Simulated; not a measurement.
Relaxed sheet of HfS2 (a trial structure of the 1T type):

```
Hf S
1.0
     3.61795    0.00000    0.00000
    -1.80898    3.13324    0.00000
     0.00000    0.00000   32.00000
Hf S
1 2
Direct
  0.00000 0.00000 0.50000
  0.33333 0.66667 0.54549
  0.66667 0.33333 0.45451
```

Computed with an electronic-structure code, DFT PBE+D3(BJ), scalar-relativistic, plane waves, PAW. Plane waves to 420 eV, a k mesh through Γ of 12×12×1 on the computed 3-atom cell and Gaussian smearing (0.02 eV); no spin polarisation. The sheet is isolated along c (Coulomb cut-off).

Atoms relax at each strain; stress is positive in compression. Unstrained: gap 1.21 eV, thickness 2.911 Å.

Problem. Which strain in the plane gives ΔE (meV/cell) = 119.8, σxx (N/m) = 4.61, σyy (N/m) = 4.61?

Solution. Biaxial strain of -4 %. Stress that grows in proportion gives ΔE = ½σεA, with A = 11.34 Å² unstrained and both stresses added, so ε is about -3.7 %; positive stress means squeezing. The gap is then 0.63 eV.

Spin-orbit coupling is left out, which matters for the bands of heavy elements. Gaps are read on the k points sampled, so a band crossing between them can be missed.

Wall times with 3 atoms in the input, where recorded: PBE+D3(BJ) cell relaxation, 51 s; PBE+D3(BJ) relaxation (5 runs), 49 to 68 s each. They ran on one thread of AMD EPYC 7R43 (Zen 3). The times give a sense of scale, and aren't a controlled comparison. The hosts were shared, and the program was a development build.
